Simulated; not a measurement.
Input, command and steps of a relaxation.

```yaml
crystal:
  lattice:
    - [-4.1879969913, 3.7883857267, -4.1713129436]
    - [4.187969807, 3.7883503471, 4.1713047484]
    - [4.0622482479, -3.7883775315, -4.045556005]
  atoms:
    - { symbol: Rh, position: [0.2616480854, 0.0010937884, 0.7454807622] }
    - { symbol: Rh, position: [0.4876467326, 0.0148881936, 0.5016505484] }
    - { symbol: Rh, position: [0.7452725464, 0.4847190001, 0.7454843712] }
    - { symbol: Rh, position: [0.2644556667, 0.2371650117, 0.5007362746] }
    - { symbol: Rh, position: [0.9866275977, 0.5114598482, 0.4972020899] }
    - { symbol: Rh, position: [0.5123562581, 0.2489940716, 0.2562799623] }
    - { symbol: Rh, position: [0.0081673641, 0.7448050281, 0.2562714662] }
    - { symbol: Rh, position: [0.7378687643, 0.2669306614, 0.0039198509] }
    - { symbol: Au, position: [0.9935450256, 0.250661339, 0.7456876378] }
    - { symbol: Au, position: [0.4959183072, 0.7530203274, 0.7456971348] }
    - { symbol: Au, position: [0.7613511281, 0.0148358208, 0.2546283753] }
    - { symbol: Au, position: [0.7520585245, 0.7494128065, 0.5005802659] }
    - { symbol: Au, position: [0.0066442031, 0.9964005202, 0.0021596721] }
    - { symbol: Au, position: [0.2406736964, 0.4941614391, 0.2546199304] }
    - { symbol: Au, position: [0.5002997902, 0.4989647982, 0.9983838631] }
    - { symbol: Au, position: [0.2464304023, 0.7543555977, 0.9998995458] }
  symmetry: { detect: false }
basis:
  ecutwfc: 420
kpoints:
  mp_grid: { grid: [4, 4, 4] }
hamiltonian:
  xc: pbe
scf:
  occupations: { method: gaussian, width: 0.1 }
  lower_state_search: "off"
output:
  forces: true
  stress: true
  eigenvalues: true
relax:
  adjacent_minimum: "off"
  f_tol: 0.04
  max_steps: 25
  cell: { stress_tol: 0.3 }
```

```bash
dft run input.yaml --threads 4 --pin off --max-ram 9216MiB --backend cpu --events-out ev --progress --plain --runs-dir out
```

Method: DFT PBE, scalar-relativistic, plane waves, PAW.

Of 5 frames 4 are shown, positions in Å and forces in eV/Å; the SCF threshold varies from step to step. Steps run on the plane waves of an earlier cell, with a Pulay correction in the pressure. The basis is chosen afresh for the last frame, the zero of the energies, and at times for earlier ones too; energy and pressure step there, also at an unchanged geometry.

```xyz
16
Lattice="-4.1880 3.7884 -4.1713 4.1880 3.7883 4.1713 4.0622 -3.7884 -4.0456" Properties=species:S:1:pos:R:3:forces:R:3 pbc="T T T" step=1 free_energy_over_end_meV_per_atom=4.34 pressure_GPa=0.41
Rh    1.9371   -1.8288   -4.1027   -0.0455   -0.1128    0.0586
Rh    0.0579    0.0034   -4.0015    0.1127   -0.0002    0.0302
Rh    1.9371    1.8355   -4.1028   -0.0454    0.1128    0.0588
Rh    1.9198    0.0033   -2.1396   -0.0913    0.0000    0.0017
Rh    0.0297    3.7917   -3.9935   -0.1329    0.0002   -0.0587
Rh   -0.0619    1.9134   -2.1354    0.0918    0.0356   -0.0037
Rh    4.1261    1.8817    2.0360    0.0919   -0.0356   -0.0039
Rh   -1.9564    3.7917   -1.9803    0.0604    0.0000    0.0534
Au   -0.0820    1.8886   -6.1155   -0.0200    0.0250    0.0096
Au    4.1059    1.9065   -1.9443   -0.0201   -0.0248    0.0104
Au   -2.0920    1.9759   -4.1441    0.0385   -0.0093   -0.0298
Au    2.0224    3.7917   -2.0362   -0.0193   -0.0002   -0.0232
Au    4.1538    3.7917    4.1198    0.0043    0.0001    0.0363
Au    2.0959    1.8192    0.0273    0.0388    0.0093   -0.0303
Au    4.0501    0.0033   -4.0446   -0.0193   -0.0001   -0.0758
Au    6.1890    0.0033   -1.9264   -0.0444    0.0001   -0.0335
16
Lattice="-4.1616 3.8745 -4.1290 4.1616 3.8745 4.1290 4.0286 -3.8745 -3.9965" Properties=species:S:1:pos:R:3:forces:R:3 pbc="T T T" step=2 free_energy_over_end_meV_per_atom=0.89 pressure_GPa=-0.44
Rh    1.9121   -1.8876   -4.0464    0.0090    0.0799    0.0050
Rh    0.0726    0.0034   -3.9560    0.0136    0.0002   -0.0578
Rh    1.9121    1.8944   -4.0464    0.0089   -0.0799    0.0049
Rh    1.8971    0.0034   -2.1077    0.0422    0.0000    0.0324
Rh   -0.0016    3.8779   -3.9603   -0.0426   -0.0002   -0.0194
Rh   -0.0528    1.9633   -2.1122   -0.0022   -0.0442    0.0142
Rh    4.1087    1.9180    2.0168   -0.0022    0.0442    0.0144
Rh   -1.9333    3.8779   -1.9446   -0.1067    0.0001   -0.1020
Au   -0.0913    1.9375   -6.0522    0.0346   -0.0203   -0.0404
Au    4.0702    1.9439   -1.9231    0.0350    0.0201   -0.0412
Au   -2.0783    2.0159   -4.1042   -0.0520   -0.0056    0.0441
Au    2.0049    3.8779   -2.0139    0.0312    0.0003    0.0146
Au    4.1340    3.8779    4.0879    0.0111   -0.0001   -0.0103
Au    2.0833    1.8654    0.0248   -0.0524    0.0055    0.0446
Au    4.0117    0.0034   -4.0035    0.0342    0.0002    0.0911
Au    6.1395    0.0034   -1.9082    0.0384   -0.0001    0.0058
16
Lattice="-4.1217 3.9031 -4.0862 4.1217 3.9031 4.0862 4.0125 -3.9031 -3.9776" Properties=species:S:1:pos:R:3:forces:R:3 pbc="T T T" step=3 free_energy_over_end_meV_per_atom=0.21 pressure_GPa=0.60
Rh    1.9131   -1.8910   -4.0178    0.0154    0.0208    0.0044
Rh    0.0855    0.0035   -3.9352   -0.0343   -0.0001   -0.0189
Rh    1.9131    1.8979   -4.0178    0.0153   -0.0207    0.0045
Rh    1.9008    0.0035   -2.0831    0.0448    0.0000    0.0315
Rh   -0.0064    3.9066   -3.9397   -0.0209    0.0000   -0.0327
Rh   -0.0429    1.9753   -2.0939   -0.0005   -0.0033    0.0037
Rh    4.0788    1.9347    1.9923   -0.0005    0.0033    0.0036
Rh   -1.9275    3.9066   -1.9402   -0.0118   -0.0001   -0.0286
Au   -0.0720    1.9496   -6.0135   -0.0168    0.0081    0.0402
Au    4.0497    1.9605   -1.9273   -0.0169   -0.0081    0.0404
Au   -2.0619    2.0212   -4.0646    0.0327    0.0014   -0.0186
Au    2.0019    3.9066   -2.0040   -0.0268   -0.0001   -0.0128
Au    4.0987    3.9066    4.0495   -0.0047    0.0000   -0.0160
Au    2.0598    1.8889    0.0216    0.0328   -0.0014   -0.0188
Au    4.0010    0.0035   -3.9758   -0.0252   -0.0001   -0.0275
Au    6.1076    0.0034   -1.9068    0.0173    0.0000    0.0454
16
Lattice="-4.1173 3.9098 -4.0826 4.1173 3.9098 4.0826 4.0243 -3.9098 -3.9903" Properties=species:S:1:pos:R:3:forces:R:3 pbc="T T T" step=5 free_energy_over_end_meV_per_atom=0.00 pressure_GPa=-0.20
Rh    1.9254   -1.8867   -4.0248   -0.0130   -0.0015    0.0098
Rh    0.0904    0.0035   -3.9408    0.0214    0.0000    0.0363
Rh    1.9254    1.8936   -4.0248   -0.0130    0.0015    0.0098
Rh    1.9164    0.0035   -2.0810   -0.0226    0.0000   -0.0239
Rh   -0.0062    3.9132   -3.9507   -0.0030    0.0000   -0.0006
Rh   -0.0381    1.9762   -2.0962    0.0082    0.0172   -0.0198
Rh    4.0792    1.9405    1.9864    0.0082   -0.0172   -0.0198
Rh   -1.9304    3.9132   -1.9489    0.0279    0.0000    0.0298
Au   -0.0605    1.9526   -6.0182   -0.0069    0.0067    0.0184
Au    4.0568    1.9640   -1.9356   -0.0070   -0.0067    0.0186
Au   -2.0554    2.0186   -4.0656    0.0177   -0.0124   -0.0102
Au    2.0045    3.9132   -2.0162   -0.0229   -0.0001   -0.0224
Au    4.0983    3.9132    4.0476    0.0025    0.0000    0.0010
Au    2.0619    1.8980    0.0170    0.0178    0.0125   -0.0103
Au    4.0117    0.0035   -3.9904   -0.0149   -0.0001   -0.0354
Au    6.1188    0.0035   -1.9121   -0.0005    0.0000    0.0185
```

It took 120 s on 4 threads of Intel(R) Xeon(R) 6975P-C (Granite Rapids), on a shared host, peak memory 1.9 GiB.

The k mesh is coarse. Spin–orbit coupling is left out, which can shift energies with elements as heavy as these.